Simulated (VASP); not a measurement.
Crystal: ZnAs.

```
Zn As
1.0
     3.57529    0.00000    0.00000
     0.00000    3.57529    0.00000
     0.00000    0.00000    3.57529
Zn As
1 1
Direct
  0.00000 0.00000 0.00000
  0.50000 0.50000 0.50000
```

The cell was built by a generator and needn't be a form met in nature.

| Item | Value |
| --- | --- |
| Program | VASP 6.6.1 |
| Task | relaxation of cell and atoms |
| Functional | PBE |
| Potentials or basis | VASP PAW PBE potentials, release 64 (Zn_sv_GW, As_GW) |
| Cutoff | 680 eV |
| k mesh | 6 × 6 × 6 |
| Occupations | tetrahedron |
| Spin | spin-orbit coupling, no magnetisation |

At the start: pressure -10.6 GPa; volume 22.85 Å³/atom.

Question: Where does the relaxation end?

Answer: Over 4 steps the energy falls by 213.7 meV/atom and the volume is 17.76 Å³/atom (-22.3 %); space group Pm-3m (No. 221, to 0.05 Å).

Step by step:
```tsv
step	energy change (eV)	largest force (eV/Å)	pressure (GPa)	volume (Å³)
1	0.0000	0.0000	-10.59	45.70
2	-0.4211	0.0000	-2.10	36.42
3	-0.4274	0.0000	0.35	35.34
4	-0.4273	0.0000	-0.09	35.53
```

Final structure:
```
Zn As
1.0
     3.28747    0.00000    0.00000
     0.00000    3.28747    0.00000
     0.00000    0.00000    3.28747
Zn As
1 1
Direct
  0.00000 0.00000 0.00000
  0.50000 0.50000 0.50000
```

Caveat: the volume moved by over 15 % at a fixed basis, so the end points are rough.

Run time: the PBE cell relaxation with spin-orbit coupling behind this (2 atoms in its input) took 5.7 min (wall time) on one MPI rank of Intel Xeon Platinum 8488C (Sapphire Rapids). Command: `mpirun -np 1 vasp_ncl > vasp.out`. The host was shared, so the time is rough.
